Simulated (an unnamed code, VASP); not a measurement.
# Ge2Pt3 in VASP and in the unnamed code

```
Ge Pt
1.0
     4.40042    0.00000    0.00000
     0.00000    4.40042    0.00000
     0.00000    0.00000    4.56260
Ge Pt
2 3
Direct
  0.50000 0.50000 0.21686
  0.50000 0.50000 0.78314
  0.00000 0.50000 0.50000
  0.50000 0.00000 0.50000
  0.00000 0.00000 0.50000
```

Alike in both runs: task single point; functional PBE; k mesh 4 × 4 × 4; occupations gaussian, width 0.1 eV; no spin polarisation.

|  | VASP | unnamed code |
| --- | --- | --- |
| version | VASP 6.6.1 | unnamed code |
| potentials or method | VASP PAW PBE potentials, release 64 (Ge_d, Pt) | scalar-relativistic, plane waves, PAW |
| plane-wave cutoff (eV) | 520 | 420 |
| valence electrons in the cell | 58 | 82 |

|  | VASP | unnamed code | unnamed code less VASP |
| --- | --- | --- | --- |
| gap on the k mesh at the Fermi level (eV) | none | none | - |
| rms of the force components (eV/Å) | 2.479 | 2.420 | -0.0591 |

Atom by atom the forces differ by 0.059 eV/Å (rms over components). A gap of «none» marks a metal or a gap that the smearing closes. The functional is the same, so the differences come from potentials, cutoffs and numerics. The two sets of potentials don't hold the same shells in valence.

Caveats: forces of over 1 eV/Å show positions far from the minimum, so gaps and moduli don't describe the material at rest. Spin-orbit coupling is left out, which matters for the levels of Pt.

Time and hardware:

- unnamed code: 2 s of wall time on 1 thread of an AMD EPYC 9R45 (Zen 5), started by `dft run input.yaml --threads 1 --pin off --max-ram 2560MiB --backend cpu --events-out ev --progress --plain --runs-dir out`.

Each run was timed once on a shared host, so it is rough. A run may also have computed things that aren't shown. The unnamed code was a development build. These times show the scale of the cost.
